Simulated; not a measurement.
⁹¹Zr nuclear quadrupole resonance in Zr3N4 under strain

Cell: a structure deposited in the COD, relaxed with PBE at fixed cell and then changed (z compressed by 1 %, ions relaxed).

```yaml
crystal:
  lattice:
    - [-3.37000, 3.37000, 3.33630]
    - [3.37000, -3.37000, 3.33630]
    - [3.37000, 3.37000, -3.33630]
  atoms:
    - { symbol: Zr, position: [0.25000, 0.62358, 0.37358] }
    - { symbol: Zr, position: [0.37642, 0.25000, 0.62642] }
    - { symbol: Zr, position: [0.75000, 0.87642, 0.12642] }
    - { symbol: Zr, position: [0.12358, 0.75000, 0.87358] }
    - { symbol: Zr, position: [0.62500, 0.37500, 0.25000] }
    - { symbol: Zr, position: [0.87500, 0.12500, 0.75000] }
    - { symbol: N, position: [0.14021, 0.13969, 0.13972] }
    - { symbol: N, position: [0.86031, 0.50004, 0.00052] }
    - { symbol: N, position: [0.49996, 0.00049, 0.36028] }
    - { symbol: N, position: [0.99951, 0.85979, 0.49948] }
    - { symbol: N, position: [0.35979, 0.49951, 0.99948] }
    - { symbol: N, position: [0.63969, 0.64021, 0.63972] }
    - { symbol: N, position: [0.00004, 0.36031, 0.50052] }
    - { symbol: N, position: [0.50049, 0.99996, 0.86028] }
```

Sites (sets of like atoms) are named by element and the number of their first atom in this list.

Level of theory: DFT, PBE, plane waves and PAW, scalar-relativistic, 420 eV cutoff, Γ-centred 6×6×6 k-points, Fermi–Dirac smearing 0.02 eV.

⁹¹Zr: I = 5/2, Q = -176.0 mb (year-2017 value). Static lattice, zero field.

Question: Predict the zero-field ⁹¹Zr lines of each site.

Answer: For I = 5/2 and η = 0 the lines are 3|C_Q|/20 and twice that; η pulls their ratio below 2.

```
site       atoms  V_zz (10²¹ V/m²)  C_Q (MHz)     η  line frequencies (MHz)
 Zr1  1, 2, 3, 4              9.67      -41.2  0.17              6.37, 12.3
 Zr5        5, 6              8.09      -34.4  0.00              5.17, 10.3
```

An axis of threefold or higher order runs through Zr5, so V_zz lies along it and η is zero.

Without spin–orbit coupling (the program notes it for Zr) the gradients can shift by some per cent, and by up to a factor of two, as the program warns. At this changed cell the PBE pressure is 6 GPa.

The relaxation (4 steps) took 29 s of wall time (1.7 min of CPU time) and 0.86 GiB at its peak, on 4 threads of Intel Xeon Platinum 8259CL CPU @ 2.50GHz (Skylake/Cascade Lake) (x86_64; 16 cores open to the job, memory cap 8.0 GiB, no GPU), a shared host with a load of 0.6 a core.
